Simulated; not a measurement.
Cd, dhcp: geometry optimisation

Theory: DFT, PBEsol, plane waves (420 eV) with PAW, scalar-relativistic. (PAW data from PBE, frozen cores regenerated.)

k-point mesh 12×12×3, Fermi-Dirac smearing 0.1 eV, no spin polarisation. Cell and atoms relax.

Starting structure:

```cif
data_structure
_symmetry_space_group_name_H-M 'P 1'
_symmetry_Int_Tables_number 1
_cell_length_a 3.1253
_cell_length_b 3.1253
_cell_length_c 10.2072
_cell_angle_alpha 90.000
_cell_angle_beta 90.000
_cell_angle_gamma 120.000
_cell_volume 86.34
loop_
_atom_site_label
_atom_site_type_symbol
_atom_site_fract_x
_atom_site_fract_y
_atom_site_fract_z
_atom_site_occupancy
Cd1 Cd 0.00000 0.00000 0.00000 1
Cd2 Cd 0.00000 0.00000 0.50000 1
Cd3 Cd 0.33333 0.66667 0.25000 1
Cd4 Cd 0.66667 0.33333 0.75000 1
```

Q: What cell does the relaxation end in?

A: P6_3/mmc with a = 3.117 Å, c = 9.923 Å (c/a = 3.184); 20.87 Å³ per atom against 21.59 at the start (-3.3 %).

Q: How much energy does the relaxation gain?

A: 4.8 meV per atom.

Path of the relaxation (the plane waves are chosen anew near the end, which can shift the energy a little):

```json
{"step": "0", "E − E(final) (meV/atom)": "4.75", "V (Å³/atom)": "21.585", "P (GPa)": "-1.73", "max force (eV/Å)": "0.000"}
{"step": "1", "E − E(final) (meV/atom)": "0.61", "V (Å³/atom)": "20.709", "P (GPa)": "0.45", "max force (eV/Å)": "0.000"}
{"step": "2", "E − E(final) (meV/atom)": "0.25", "V (Å³/atom)": "20.866", "P (GPa)": "0.00", "max force (eV/Å)": "0.000"}
{"step": "3", "E − E(final) (meV/atom)": "-0.03", "V (Å³/atom)": "20.918", "P (GPa)": "-0.15", "max force (eV/Å)": "0.000"}
{"step": "4", "E − E(final) (meV/atom)": "-0.17", "V (Å³/atom)": "20.878", "P (GPa)": "-0.03", "max force (eV/Å)": "0.000"}
{"step": "5", "E − E(final) (meV/atom)": "-0.19", "V (Å³/atom)": "20.867", "P (GPa)": "0.00", "max force (eV/Å)": "0.000"}
{"step": "6", "E − E(final) (meV/atom)": "0.00", "V (Å³/atom)": "20.867", "P (GPa)": "0.00", "max force (eV/Å)": "0.000"}
```

Timing: the PBEsol relaxation behind this (4 atoms in its input) took 14 s on 2 threads of Arm Neoverse V2. The host was shared with other jobs. The program was a development build.
